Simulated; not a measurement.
Theory: DFT PBE, scalar-relativistic, plane waves, PAW. The screen uses 420 eV, coarse Γ-centred meshes (up to 0.6 Å⁻¹ on the start cell), Gaussian smearing of 0.2 eV, tolerances of 0.08 eV/Å and 0.8 GPa and 16 steps at most, with the symmetry of each start kept. No spin polarisation. Energies are free energies per atom, good to about 0.1 eV/atom between metallic cells, end volumes are rough, and groups of ends are read at 0.1 Å.

Two trial cells of Sn2Te, not yet relaxed:

A.

Space group I4/mmm (No. 139). a = 4.267 Å, b = 4.267 Å, c = 10.734 Å, α = 90.00°, β = 90.00°, γ = 90.00°
| atom | site | symmetry | x | y | z |
| --- | --- | --- | --- | --- | --- |
| Sn | 4e | 4mm | 0.0000 | 0.0000 | 0.3330 |
| Te | 2a | 4/mmm | 0.0000 | 0.0000 | 0.0000 |

B.

Space group Fd-3m:1 (No. 227). a = 9.199 Å, b = 9.199 Å, c = 9.199 Å, α = 90.00°, β = 90.00°, γ = 90.00°
| atom | site | symmetry | x | y | z |
| --- | --- | --- | --- | --- | --- |
| Sn | 16c | .-3m | 0.1250 | 0.1250 | 0.1250 |
| Te | 8b | -43m | 0.0000 | 0.0000 | 0.5000 |

Question: Does the order of the two change on relaxation?

Answer: As given, A is lower by 0.16 eV/atom. Relaxed, A is lower by 0.20 eV/atom, so the order holds. A goes from I4/mmm at 32.6 Å³/atom to I4/mmm at 28.5 Å³/atom and gains 0.07 eV/atom. B goes from Fd-3m at 32.4 Å³/atom to Fd-3m at 29.8 Å³/atom and gains 0.03 eV/atom. The closest pair in A goes from Sn–Sn at 3.50 Å to Sn–Te at 3.32 Å. The closest pair in B goes from Sn–Sn at 3.25 Å to Sn–Sn at 3.16 Å. At the end: counting Te atoms around Sn (those within 1.25 times the shortest such distance or 1.15 times the sum of covalent radii, 1.27 where that leaves under three; the shortest distance is added where it exceeds 1.18 times the sum of covalent radii), A has Sn 5 from 3.3 Å and B has Sn 6 from 3.7 Å.

Spin–orbit coupling, which can matter for Te, is left out.

Run times: of two of the runs behind this (PBE cell relaxation; inputs of 3 to 6 atoms), the shorter took 6.1 s of wall time and the longer 9.6 s, on one thread of Intel Xeon 6975P-C (Granite Rapids). Launch command: `dft run input.yaml --threads 1 --pin off --max-ram 2560MiB --backend cpu --events-out ev --progress --plain --runs-dir out`. The hosts were shared, so the times are rough. The program was a development build.
